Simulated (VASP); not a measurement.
Wanted: the native input for a VASP 6.6.1 run.

```
Task                   : relaxation of the atoms
Functional             : PBEsol
Potentials or basis    : VASP PAW PBE potentials, release 64 (Mg, O)
Cutoff                 : 520 eV
k mesh                 : 9 × 9 × 1
Occupations            : gaussian, width 0.03 eV
Spin                   : no spin polarisation
Dipole correction      : yes
Further INCAR settings : ALGO = Normal; EDIFF = 1e-07; IBRION = 2; EDIFFG = -0.01; NSW = 90
```

The structure of MgO lies in POSCAR:

```
MgO
1.0
    2.9754204700      0.0000000000      0.0000000000
    0.0000000000      2.9754204700      0.0000000000
    0.0000000000      0.0000000000     24.5197000000
Mg O
6 6
Direct
    0.0000000000      0.0000000000      0.2854847300
    0.5000000000      0.5000000000      0.3712908400
    1.0000000000      1.0000000000      0.4570969500
    0.5000000000      0.5000000000      0.5429030500
    1.0000000000      1.0000000000      0.6287091600
    0.5000000000      0.5000000000      0.7145152700
    0.5000000000      0.5000000000      0.2854847300
    0.0000000000      1.0000000000      0.3712908400
    0.5000000000      0.5000000000      0.4570969500
    0.0000000000      1.0000000000      0.5429030500
    0.5000000000      0.5000000000      0.6287091600
    0.0000000000      0.0000000000      0.7145152700
```

The cell was built by a generator and needn't be a form met in nature.

These files were run (other wordings do the same):

INCAR

```
  PREC = Accurate
  ENCUT = 520
  EDIFF = 1E-7
  ISMEAR = 0
  SIGMA = 0.03
  LREAL = False
  LASPH = True
  NELM = 120
  ALGO = Normal
  ISIF = 2
  LWAVE = False
  LCHARG = False
  LDIPOL = True
  IDIPOL = 3
  DIPOL = 0.5 0.5 0.500
  GGA = PS
  IBRION = 2
  NSW = 90
  EDIFFG = -0.01
  KPAR = 4
```

KPOINTS

```
regular mesh
0
Gamma
  9 9 1
```

Potentials or basis: VASP PAW PBE potentials, release 64 (Mg, O).

Launch:

```sh
$ cat potpaw_PBE.64/Mg/POTCAR potpaw_PBE.64/O/POTCAR > POTCAR
$ mpirun -np 4 vasp_std > vasp.out
```

Results of the run:

```yaml
Energy_gained_by_relaxing: 1.8 meV/atom
Ionic_steps: 6
Largest_force_after_relaxing: 0.009 eV/Å
Band_gap_on_the_k_mesh: 3.72 eV, direct
```

Caveat: the PAW data sets were made with another functional, which shifts forces and pressure a little.

Wall time 3.6 min on 4 MPI ranks on Intel(R) Xeon(R) Platinum 8375C CPU @ 2.90GHz (Ice Lake), with other jobs on the host, peak memory 0.36 GiB a rank.
